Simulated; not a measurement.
Computed with an electronic-structure code, DFT PBE, scalar-relativistic, plane waves, PAW. Settings: cutoff 420 eV, Γ-centred meshes spaced at most about 0.3 Å⁻¹, and about 0.25 Å⁻¹ or finer for metals (2π included), Gaussian smearing. Spin is collinear in cells that carry moments; the others ran without spin or lost their moments.

All energies are static (0 K, no zero-point motion).

Compare these two cells of Ni₂SeF₂, each relaxed at this level.

1. (opposed moments near 1.0 μB on the magnetic atoms; signs in the order of the file + − 0 0 0)

```yaml
crystal:
  lattice:
    - [3.31164, 0.00000, 0.00000]
    - [-1.65582, 2.86797, 0.00000]
    - [0.00000, 0.00000, 7.45301]
  atoms:
    - { symbol: Ni, position: [0.33333, 0.66667, 0.29692] }
    - { symbol: Ni, position: [0.66667, 0.33333, 0.70308] }
    - { symbol: Se, position: [0.00000, 0.00000, 0.50000] }
    - { symbol: F, position: [0.66667, 0.33333, 0.17413] }
    - { symbol: F, position: [0.33333, 0.66667, 0.82587] }
```

2. (no moments)

```yaml
crystal:
  lattice:
    - [3.28687, 0.00000, 0.00000]
    - [-1.64343, 2.84651, 0.00000]
    - [0.00000, 0.00000, 7.40745]
  atoms:
    - { symbol: Ni, position: [0.66667, 0.33333, 0.30368] }
    - { symbol: Ni, position: [0.33333, 0.66667, 0.69632] }
    - { symbol: Se, position: [0.00000, 0.00000, 0.50000] }
    - { symbol: F, position: [0.33333, 0.66667, 0.17935] }
    - { symbol: F, position: [0.66667, 0.33333, 0.82065] }
```

Question: Which magnetic state is lower, and by how much?

Answer: Cell 1 is lower, by 36 meV/atom. The two are one arrangement of atoms in two magnetic states, so this is the energy between those states, with the strain that each brings. Cell 1 has space group P-3m1 (No. 164), 14.2 Å³/atom and a gap of 0.51 eV on its mesh; cell 2 has space group P-3m1 (No. 164), 13.9 Å³/atom and no gap. In cell 1, around Ni lie 3 F at 2.12 Å and 3 Se at 2.44 Å; around Se lie 6 Ni at 2.44 Å; F has 3 Ni at 2.12 Å. In cell 2, Ni has 3 F at 2.11 Å and 3 Se at 2.39 Å; Se is surrounded by 6 Ni at 2.39 Å; F is surrounded by 3 Ni at 2.11 Å. Both come from invented guesses.

No dispersion correction is applied, so the spacing and binding between layers, chains or molecules are poorly described (P-3m1 at 14.2 Å³/atom, P-3m1 at 13.9 Å³/atom), and this can change margins and order among such cells. Kohn–Sham gaps at this level usually fall short of measured ones. No Hubbard U is applied to the 3d shell of Ni. The magnetic state reached may not be the lowest.
